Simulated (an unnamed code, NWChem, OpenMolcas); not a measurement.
## Calibrating BLYP/6-311+G** on O-containing molecules

The atomisation enthalpy at 298 K in kJ/mol of 6 O-containing molecules: x at BLYP/6-311+G**, y from tabulated heats of molecules and atoms (Active Thermochemical Tables, CRC Handbook of Chemistry and Physics, NIST-JANAF tables). Shapes, held fixed at every level: PBE0-D4/def2-TZVP. Flexible molecules stand in one conformer, not always the lowest. Computed values hold a harmonic thermal term (PBE0-D4/def2-TZVP) and the atoms' spin-orbit lowering. Programs: unnamed code, NWChem 7.3.0, OpenMolcas 26.06. A level may come from different programs for different species; with the same settings they agree closely.

| molecule | x (kJ/mol) | y (kJ/mol) |
| --- | --- | --- |
| SO3 (sulfur trioxide) | 1240 | 1420 |
| SO2F2 (sulfuryl fluoride) | 1436 | 1693 |
| HNO3 (peroxynitrous acid) | 1516 | ? |
| C3O2 (carbon suboxide) | 2805 | 2745 |
| C2H4O2 (methyl formate) | 3135 | 3162 |
| C2H4O2 (acetic acid) | 3200 | 3236 |

Q: Fit y = c + s·x to the known rows and predict y for HNO3.

A: 
1. Means of the 5 rows: x = 2363.20, y = 2451.2.
2. Σ(Δx)² = 3612375, Σ(Δx·Δy) = 3196364, so the slope is 3196364/3612375 = 0.88484.
3. Intercept: 2451.2 − (0.88484) × 2363.20 = 360.1. The largest residual of the fit is 97.
4. HNO3: 360.1 + 0.88484 × 1516 = 1702 kJ/mol.

The tabulated heats give 1451 kJ/mol, so the prediction is off by +251 kJ/mol, more than the largest residual. Uncorrected, BLYP/6-311+G** misses HNO3 by +65 kJ/mol, and the other rows by 112 on average. The line makes this one worse. Left out in turn, the other rows are missed by 88 kJ/mol on average, so the withheld one doesn't follow the line. The heats of SO2F2 (sulfuryl fluoride) come from older tables and can be uncertain by 10 kJ/mol or more.

Timing: PBE0-D4/def2-TZVP vibrational analysis in the unnamed code (6 runs, 4 to 8 atoms), 11 to 68 s each on 2 to 4 threads. The times give a sense of scale. Some hosts were shared with other jobs. The unnamed code was a development build.
